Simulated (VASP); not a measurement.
# BN: layer in an electric field

BN, sheet, 4 atoms in the cell. LDA; PAW potentials N, B (LDA set).

Vacuum (Å): 24; k-point spacing in the plane (1/Å): 0.16; In-plane mesh in multiples of three: yes; Starting cell: layer relaxed first with the same functional; Layers: 2; Field step (eV/Å): 0.05.

## Input

INCAR.step1:
```
SYSTEM = BN
PREC = Accurate
ENCUT = 725
EDIFF = 1E-7
ISMEAR = 0
SIGMA = 0.02
LREAL = .FALSE.
LASPH = .TRUE.
ALGO = Normal
NELM = 150
LWAVE = .FALSE.
LCHARG = .FALSE.
GGA = CA
KPAR = 4
LDIPOL = .TRUE.
IDIPOL = 3
DIPOL = 0.5 0.5 0.5
AMIN = 0.01
EFIELD = -0.05
```

INCAR.step2, as INCAR.step1 but for:
```
- EFIELD = -0.05
```

INCAR.step3 changes the same tag again: EFIELD = 0.05.

KPOINTS:
```
Automatic mesh
0
Gamma
  21 21 1
  0 0 0
```

POSCAR:
```
BN
1.0
    2.4894083377      0.0000000000      0.0000000000
   -1.2447041689      2.1558908609      0.0000000000
    0.0000000000      0.0000000000     27.2999999990
N B
2 2
Direct
    0.0000000000      0.0000000000      0.4395604396
    0.3333333333      0.6666666667      0.5604395604
    0.3333333334      0.6666666666      0.4395604396
    0.6666666667      1.3333333333      0.5604395604
```

Commands (each step's output is kept before the next begins):
```
cat potpaw_LDA.64/N/POTCAR potpaw_LDA.64/B/POTCAR > POTCAR
cp INCAR.step1 INCAR
mpirun -np 4 vasp_std > vasp.out
rm WAVECAR CHG
cp INCAR.step2 INCAR
mpirun -np 4 vasp_std > vasp.out
rm WAVECAR CHG
cp INCAR.step3 INCAR
mpirun -np 4 vasp_std > vasp.out
```

## Result

- Polarisability along the normal (Å³ per cell): 1.86
- 4 pi alpha over area (Å): 4.36

Field series:

| EFIELD (eV/Å) | dipole along z (e Å, as printed) | gap on the mesh (eV) |
|---|---|---|
| -0.050 | -0.0097 | 4.398 |
| 0.000 | -0.0036 | 4.362 |
| 0.050 | 0.0032 | 4.325 |

Limits: The ions are held, so this is the electronic part of the response; the two layers are stacked at a typed spacing and shift, which needn't be a natural stacking, and only the single layer was relaxed.

VASP 6.6.1 took 216 s on 4 cores (Intel Xeon Platinum 8488C (Sapphire Rapids)), a shared host.
